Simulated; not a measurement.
Theory: DFT PBE, scalar-relativistic, plane waves, PAW, and for the lanthanide a 4f-in-core norm-conserving potential. Settings: cutoff 690 eV, Γ-centred meshes spaced at most about 0.3 Å⁻¹ (2π included), Gaussian smearing. No spin polarisation in the final relaxations.

These are static total energies at zero pressure.

Two relaxed structures of TbBr₃:

A.

Space group Fm-3m (No. 225). a = 7.399 Å, b = 7.399 Å, c = 7.399 Å, α = 90.00°, β = 90.00°, γ = 90.00°
```csv
atom,site,symmetry,x,y,z
Tb,4a,m-3m,0.0000,0.0000,0.0000
Br,4b,m-3m,0.5000,0.0000,0.0000
Br,8c,-43m,0.2500,0.7500,0.7500
```

B.

Space group Pm-3m (No. 221). a = 4.713 Å, b = 4.713 Å, c = 4.713 Å, α = 90.00°, β = 90.00°, γ = 90.00°
```csv
atom,site,symmetry,x,y,z
Tb,1a,m-3m,0.0000,0.0000,0.0000
Br,3c,4/mm.m,0.0000,0.5000,0.5000
```

Question: Which would you expect to be lower, and how large is the difference?

Answer: A is lower, by 200 meV/atom. A has the BiF3 (D0_3) type, space group Fm-3m (No. 225), 25.3 Å³/atom and a gap of 1.64 eV on its mesh; B has space group Pm-3m (No. 221), 26.2 Å³/atom and a gap of 0.41 eV. Counting Br atoms around Tb (those within 1.25 times the shortest such distance or 1.15 times the sum of covalent radii; a plus sign parts nearer from farther groups), A has Tb 8+6 and B has Tb 12. The denser one is the lower, and pressure would at first widen the difference. In A, around Tb lie 8 Br at 3.20 Å and 6 Br at 3.70 Å; around Br on a site of symmetry m-3m lie 8 Br at 3.20 Å and 6 Tb at 3.70 Å; around Br on a site of symmetry -43m lie 4 Br at 3.20 Å, 4 Tb at 3.20 Å and 6 Br at 3.70 Å. In B, Tb has 12 Br at 3.33 Å; around Br lie 4 Tb at 3.33 Å and 8 Br at 3.33 Å. Both come from invented guesses. A third cell relaxed alike, in I4/mmm, lies 11 meV/atom below the lower of the two.

Kohn–Sham gaps at this level usually fall short of measured ones. Cells relaxed within their symmetry can be saddle points.

The lanthanide is trivalent by construction, without f bands, f moments or other valences.

Run times: 3 of the runs behind this (PBE cell relaxation; inputs of 4 atoms) took 31 s to 3.1 min of wall time each, on one thread of Arm Neoverse N1. Launch command: `dft run input.yaml --threads 1 --pin off --max-ram 2560MiB --backend cpu --events-out ev --progress --plain --runs-dir out`. The hosts were shared, so the times are rough. The program was a development build.
